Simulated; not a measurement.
Cu Kα1 powder pattern (kinematic, no thermal factors).
2θ (°) (relative intensity): 14.92 (9), 21.16 (9), 25.99 (100), 30.09 (41), 30.10 (82), 33.75 (6), 37.08 (5), 43.08 (61), 43.08 (31), 45.84 (3), 48.47 (2), 51.00 (17), 51.00 (35), 53.45 (32), 55.81 (2), 58.12 (3), 62.56 (5), 62.56 (10), 64.72 (1), 64.72 (1), 68.92 (14), 68.92 (7), 70.97 (14), 70.98 (14), 70.98 (14), 73.01 (2), 78.97 (10), 78.98 (21), 82.89 (1), 84.83 (4), 84.83 (4), 84.84 (8), 88.70 (1)

The pattern is computed from a structure relaxed with DFT PBE, scalar-relativistic, plane waves, PAW. No spin polarisation. Its elements are Pb, S, Sn.

Problem. Give the structure.

Solution. SnPbS$_{2}$.
Space group P4/mmm (No. 123). a = 4.196 Å, b = 4.196 Å, c = 5.935 Å, α = 90.00°, β = 90.00°, γ = 90.00°
| atom | site | symmetry | x | y | z |
| --- | --- | --- | --- | --- | --- |
| Sn | 1b | 4/mmm | 0.0000 | 0.0000 | 0.5000 |
| Pb | 1c | 4/mmm | 0.5000 | 0.5000 | 0.0000 |
| S | 1a | 4/mmm | 0.0000 | 0.0000 | 0.0000 |
| S | 1d | 4/mmm | 0.5000 | 0.5000 | 0.5000 |

A pattern alone doesn't exclude other cells with like lines; this is the one computed.

It was reached by relaxing an invented guess, and it needn't be the stable form of this composition.

Wall time of the runs with 4 atoms in the input, where recorded: PBE cell relaxation, 79 s; PBE single point, 1.8 min. They ran on one thread of Intel Xeon at 2.5 GHz (Skylake/Cascade Lake). This isn't a like-for-like benchmark. The hosts were shared with other jobs. The program was a development build.
